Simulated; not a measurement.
Method: DFT PBE, scalar-relativistic, plane waves, PAW. All cells share a 420 eV cutoff and Γ-centred k meshes spaced at most about 0.3 Å⁻¹ (about 0.25 or finer for metals, 2π included). No spin polarisation.

Temperature and zero-point effects are left out.

Two forms of RbAl2 were relaxed alike.

A.

```
CELL_PARAMETERS angstrom
-1.86684 1.86684 6.64864
1.86684 -1.86684 6.64864
1.86684 1.86684 -6.64864
ATOMIC_POSITIONS crystal
Rb 0.00000 0.00000 0.00000
Al 0.27992 0.27992 0.00000
Al 0.72008 0.72008 0.00000
```

B.

```
CELL_PARAMETERS angstrom
0.00000 4.32115 4.32115
4.32115 0.00000 4.32115
4.32115 4.32115 0.00000
ATOMIC_POSITIONS crystal
Rb 0.50000 0.50000 0.50000
Rb 0.75000 0.75000 0.75000
Al 0.12500 0.12500 0.12500
Al 0.62500 0.12500 0.12500
Al 0.12500 0.12500 0.62500
Al 0.12500 0.62500 0.12500
```

Task: Which would you expect to be lower, and how large is the difference?

Result: B is lower, by 19 meV/atom. A has the MoSi2 (C11b) type, space group I4/mmm (No. 139), 30.9 Å³/atom and no gap on its mesh; B has the cubic Laves (C15) type, space group Fd-3m (No. 227), 26.9 Å³/atom and no gap. Counting all near atoms (those within 1.25 times the shortest distance at each site; a plus sign parts nearer from farther groups), A has Rb 14, Al 4 and B has Rb 16, Al 6+6. The denser one is the lower, and pressure would at first widen the difference. Even the lower one lies +0.31 eV/atom against the reference forms of the elements (uncorrected), so neither is stable at this level. In A, around Rb lie 10 Al at 3.72–3.94 Å and 4 Rb at 3.73 Å; around Al lie 4 Al at 2.76 Å, 5 Rb at 3.72–3.94 Å and 4 Al at 3.73 Å. In B, Rb is surrounded by 12 Al at 3.58 Å and 4 Rb at 3.74 Å; Al is surrounded by 6 Al at 3.06 Å and 6 Rb at 3.58 Å. Both come from invented guesses. The lowest form computed isn't among them: it has the AlB2 type, space group P6/mmm (No. 191), 35.4 Å³/atom and lies 44 meV/atom below the best shown.

The k mesh leaves some 4 meV/atom of noise in the energy of each metallic cell. Cells relaxed within their symmetry can be saddle points. Some types were kept out of the candidates beforehand, so the set may lack a known form.
